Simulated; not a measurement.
These are results of an electronic-structure code, DFT PBE, scalar-relativistic, plane waves, PAW, and for the lanthanide a 4f-in-core norm-conserving potential, not measurements. Settings: cutoff 630 eV, Γ-centred meshes spaced at most about 0.3 Å⁻¹, and about 0.25 Å⁻¹ or finer for metals (2π included), Gaussian smearing. No spin polarisation.

Temperature and zero-point effects are left out.

**Question.** Order these relaxed structures of Ca4Dy by energy, lowest first, with the energy over the lowest of them.
A. Space group P4/mmm (No. 123), tetragonal, a = 4.711 Å, c = 9.192 Å. Around Ca on a site of symmetry mmm lie 4 Ca at 3.33 Å and 4 Ca at 3.71 Å; Ca on a site of symmetry 4mm has 1 Ca at 3.47 Å, 4 Ca at 3.71 Å and 4 Dy at 3.76 Å; Dy is surrounded by 8 Ca at 3.76 Å.
B. Space group P4/mmm (No. 123), tetragonal, a = 4.469 Å, c = 11.039 Å. Around Ca on a site of symmetry 4/mmm lie 8 Ca at 3.83 Å and 4 Ca at 4.47 Å; Ca on a site of symmetry 4mm is surrounded by 1 Dy at 3.35 Å and 4 Ca at 3.83 Å; Ca on a second site of symmetry 4/mmm has 4 Dy at 3.16 Å; Dy is surrounded by 4 Ca at 3.16 Å and 2 Ca at 3.35 Å.
C. Space group Cmmm (No. 65), orthorhombic, a = 10.051 Å, b = 12.198 Å, c = 3.595 Å. Ca on a site of symmetry 2mm has 1 Dy at 3.26 Å, 3 Ca at 3.53–3.60 Å and 4 Ca at 3.96 Å; around Ca on a site of symmetry m2m lie 2 Dy at 3.53 Å, 2 Ca at 3.60 Å and 4 Ca at 3.96 Å; around Dy lie 2 Ca at 3.26 Å, 4 Ca at 3.53 Å and 2 Dy at 3.60 Å.

**Answer.** A (0 meV/atom), C (22 meV/atom), B (119 meV/atom). Counting all near atoms (those within 1.25 times the shortest distance at each site; a plus sign parts nearer from farther groups; a slash parts the counts of unlike sites): A has Ca 4+4/9, Dy 8; C has Ca 4+4, Dy 8; B has Ca 4/1+4/8+4, Dy 6. All come from invented guesses. Even the lowest of the cells shown lies +0.38 eV/atom against the elements.

The k mesh leaves some 4 meV/atom of noise in the energy of each metallic cell. Cells relaxed within their symmetry can be saddle points. Some types were kept out of the candidates beforehand, so the set may lack a known form.

The lanthanide is trivalent by construction, without f bands, f moments or other valences. The reference runs of the other elements, and any phases without the lanthanide, used 420 eV, which shifts energies against them by under 10 meV/atom. The lanthanide's reference is the lowest of its hcp, dhcp and fcc cells.
